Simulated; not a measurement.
# Moments in FeN

```
Fe N
1.0
     0.00000    2.11169    2.11169
     2.11169    0.00000    2.11169
     2.11169    2.11169    0.00000
Fe N
1 1
Direct
  0.00000 0.00000 0.00000
  0.25000 0.25000 0.25000
```

Atom numbers follow the list: Fe1, N2.

Conventional cell: a = 4.223 Å, b = 4.223 Å, c = 4.223 Å, α = 90.00°, β = 90.00°, γ = 90.00°. Fe (atom 1) has 4 N at 1.83 Å as nearest neighbours. N (atom 2) has 4 Fe at 1.83 Å as nearest neighbours.

The cell was built from the zincblende type and relaxed in the same program, and has space group F-43m; it needn't be a known or the stable phase.

Theory: DFT, PBE, all-electron LAPW, scalar-relativistic.

Settings: a Γ-centred 13×13×13 k mesh, Fermi–Dirac smearing of 0.05 eV, basis error target 0.5 meV/atom. PBE unless a row says otherwise.

Energies are extrapolated to zero smearing; site moments are those inside atomic spheres.

```json
{"run": "ferromagnetic start", "E − E(first) (meV/atom)": "0", "spin moment Fe1 (μB)": "0.00", "cell spin moment (μB)": "0.00", "gap (eV)": "none", "P (GPa)": "-0.1"}
{"run": "no spin polarisation", "E − E(first) (meV/atom)": "0", "spin moment Fe1 (μB)": "0", "cell spin moment (μB)": "0", "gap (eV)": "none", "P (GPa)": "-0.1"}
{"run": "spin-orbit coupling on", "E − E(first) (meV/atom)": "–", "spin moment Fe1 (μB)": "–", "cell spin moment (μB)": "0.00", "gap (eV)": "none", "P (GPa)": "-0.1"}
```

Timing: 3 timed runs behind this (inputs of 2 atoms) needed 16 s to 12 min of wall time each, on one thread of Arm Neoverse V1 (where recorded). Some hosts were shared, so the times are rough. The program was a development build.
